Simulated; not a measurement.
The calculation used DFT PBE, scalar-relativistic, plane waves, PAW. Cutoff 420 eV, Γ-centred meshes of about 0.25 Å⁻¹ or finer for metals and 0.3 Å⁻¹ for insulators (2π included), Gaussian smearing. Collinear spin where magnetic atoms keep a moment.

These are static total energies at zero pressure.

Two relaxed structures of KCoF3:

1. (ferromagnetic moments up to 2.5 μB)

Space group P3m1 (No. 156). a = 3.598 Å, b = 3.598 Å, c = 6.457 Å, α = 90.00°, β = 90.00°, γ = 120.00°
```json
{"atom": "K", "site": "1a", "symmetry": "3m.", "x": "0.0000", "y": "0.0000", "z": "0.2131"}
{"atom": "Co", "site": "1c", "symmetry": "3m.", "x": "0.6667", "y": "0.3333", "z": "0.7363"}
{"atom": "F", "site": "1b", "symmetry": "3m.", "x": "0.3333", "y": "0.6667", "z": "0.9341"}
{"atom": "F", "site": "1c", "symmetry": "3m.", "x": "0.6667", "y": "0.3333", "z": "0.4280"}
{"atom": "F", "site": "1a", "symmetry": "3m.", "x": "0.0000", "y": "0.0000", "z": "0.6885"}
```

2. (ferromagnetic moments up to 2.4 μB)

Space group Amm2 (No. 38). a = 3.188 Å, b = 7.658 Å, c = 7.217 Å, α = 90.00°, β = 90.00°, γ = 90.00°
```
atom  site  symmetry       x       y       z
   K    2b       mm2  0.5000  0.0000  0.5193
  Co    2a       mm2  0.0000  0.0000  0.0427
   F    2a       mm2  0.0000  0.0000  0.7811
   F    4e       m.. 0.5000  0.6620  0.6065
```

Problem. Which form is favoured at zero pressure, and by what margin per atom?

Solution. Cell 1 is lower, by 4 meV/atom. Cell 1 has space group P3m1 (No. 156), 14.5 Å³/atom and a gap of 0.99 eV on its mesh; cell 2 has space group Amm2 (No. 38), 17.6 Å³/atom and a gap of 0.71 eV. Counting F atoms around Co and K (those within 1.25 times the shortest such distance or 1.15 times the sum of covalent radii; a plus sign parts nearer from farther groups), cell 1 has K 3+3+1, Co 4+3 and cell 2 has K 4, Co 1+4. The denser one is the lower, and pressure would at first widen the difference. In cell 1, around K lie 3 F at 2.50 Å, 3 F at 2.75 Å and 1 F at 3.07 Å; Co is surrounded by 4 F at 1.99–2.10 Å and 3 F at 2.44 Å; around F on its first site lie 3 Co at 2.44 Å, 3 F at 2.61 Å and 3 K at 2.75 Å; 2 more sites not described. In cell 2, around K lie 2 F at 2.47 Å and 2 F at 2.66 Å; Co has 1 F at 1.89 Å and 4 F at 2.07 Å; F on a site of symmetry mm2 has 1 Co at 1.89 Å and 2 K at 2.47 Å; 1 more site not described. Both come from trial cells of a structure search, whose lowest cell (P4/mmm, 13.8 Å³/atom) lies 187 meV/atom below the lower of the two. The part of the Crystallography Open Database at hand lists KCoF3 in space group No. 221, which no cell shown has.

Kohn–Sham gaps at this level usually fall short of measured ones. No Hubbard U is applied to the 3d shell of Co. Another magnetic order may lie lower. Cells relaxed within their symmetry can be saddle points. Some structure types and database cells were kept out of the candidates from the start, so a known form may be missing.

Run times: 3 of the runs behind this (PBE cell relaxation; inputs of 5 to 10 atoms) needed 3.5 to 4.5 min of wall time each, on one thread of Arm Neoverse V2. Launch command: `dft run input.yaml --threads 1 --pin off --max-ram 2560MiB --backend cpu --events-out ev --progress --plain --runs-dir out`. The hosts were shared, so the times are rough. The program was a development build.
